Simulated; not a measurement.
## What a trial cell of Cs3Se relaxes into

The calculation used DFT PBE, scalar-relativistic, plane waves, PAW. Cutoff 420 eV, Γ-centred k mesh, Gaussian smearing, no spin polarisation in the final step.

The start puts Cs3Se on the anti-ReO3 structure type (Pm-3m, No. 221), with Se in place of Re, Cs in place of O, at a guessed volume.

```yaml
crystal:
  lattice:
    - [5.89894, 0.00000, 0.00000]
    - [0.00000, 5.89894, 0.00000]
    - [0.00000, 0.00000, 5.89894]
  atoms:
    - { symbol: Cs, position: [0.50000, 0.00000, 0.00000] }
    - { symbol: Cs, position: [0.00000, 0.50000, 0.00000] }
    - { symbol: Cs, position: [0.00000, 0.00000, 0.50000] }
    - { symbol: Se, position: [0.00000, 0.00000, 0.00000] }
```

Cell and atoms relax at zero pressure; the relaxation can't lower the symmetry of the start. After a coarse first stage the cell is made exact in the group found at 0.06 Å.

The zero of energy is the elements' standard structures at the same level; no fitted shifts are applied.

**Question.** Describe the relaxed structure.

**Answer.** It keeps Pm-3m (No. 221). The result has the ReO3 structure. Conventional cell: a = 7.097 Å. Cs has 2 Se at 3.55 Å; Se is coordinated by 6 Cs at 3.55 Å.

```cif
data_structure
_symmetry_space_group_name_H-M 'Pm-3m'
_symmetry_Int_Tables_number 221
_cell_length_a 7.0966
_cell_length_b 7.0966
_cell_length_c 7.0966
_cell_angle_alpha 90.000
_cell_angle_beta 90.000
_cell_angle_gamma 90.000
_cell_volume 357.40
loop_
_atom_site_label
_atom_site_type_symbol
_atom_site_symmetry_multiplicity
_atom_site_Wyckoff_symbol
_atom_site_fract_x
_atom_site_fract_y
_atom_site_fract_z
_atom_site_occupancy
Cs1 Cs 3 d 0.50000 0.00000 0.00000 1
Se1 Se 1 a 0.00000 0.00000 0.00000 1
```

**Question.** What are its volume, energy, density and gap?

**Answer.** The volume per atom is 89.35 Å³, the density is 2.22 g/cm³ and the energy over the elements is -0.72 eV/atom. The gap on the 8×8×8 mesh is 0 eV (a metal).

The final run used a 8×8×8 mesh on its 4-atom cell and 0.10 eV smearing. For metals, differences of a few meV/atom aren't resolved. A structure relaxed within its symmetry needn't be a true minimum.

Cost: 3 runs of about 2 core-minutes in all, on Intel Xeon Platinum 8488C (Sapphire Rapids) (shared hosts).